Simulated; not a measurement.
Theory: DFT PBE, scalar-relativistic, plane waves, PAW. Settings: cutoff 420 eV, Γ-centred meshes spaced at most about 0.3 Å⁻¹, and about 0.25 Å⁻¹ or finer for metals (2π included), Gaussian smearing. No spin polarisation.

Each guess is relaxed in cell and atoms at zero pressure, on a coarse mesh first where it starts far from rest and then on a converged one. The steps can't lower the symmetry of the start, but it can rise. Energies are static (0 K, no zero-point motion).

Two unrelaxed guesses for Ru2Pt:

A.

```xyz
3
Lattice="-1.9051 1.9051 2.3888 1.9051 -1.9051 2.3888 1.9051 1.9051 -2.3888" Properties=species:S:1:pos:R:3 pbc="T T T"
Ru    0.0000    1.9051    1.1944
Ru    1.9051    0.0000    1.1944
Pt    0.0000    0.0000    0.0000
```

B.

```xyz
3
Lattice="3.0392 0.0000 0.0000 -1.5196 2.6320 0.0000 0.0000 0.0000 5.0291" Properties=species:S:1:pos:R:3 pbc="T T T"
Ru    0.0000    1.7547    1.2573
Ru    1.5196    0.8773    3.7718
Pt    0.0000    0.0000    0.0000
```

Question: Which guess leads to the lower structure, and by how much?

Answer: B ends lower, by 0.82 eV/atom. A: I4/mmm at 11.6 Å³/atom → I4/mmm at 17.3 Å³/atom; B: P-3m1 at 13.4 Å³/atom → P-3m1 at 14.4 Å³/atom. Counting all near atoms (those within 1.25 times the shortest distance at each site; a plus sign parts nearer from farther groups), the end of A has Ru 6+4, Pt 8 and the end of B has Ru 12, Pt 12. End of A. Conventional cell: a = 4.365 Å, c = 5.449 Å. Ru is surrounded by 4 Pt at 2.57 Å, 2 Ru at 2.72 Å and 4 Ru at 3.09 Å; Pt is surrounded by 8 Ru at 2.57 Å. End of B. Conventional cell: a = 2.727 Å, c = 6.727 Å. Around Ru lie 9 Ru at 2.59–2.73 Å and 3 Pt at 2.82 Å; Pt has 6 Pt at 2.73 Å and 6 Ru at 2.82 Å.

Cells without such a test can be saddle points. Shaken at random and relaxed again, the end of B came back. These runs have no spin–orbit coupling, which can matter for Pt.
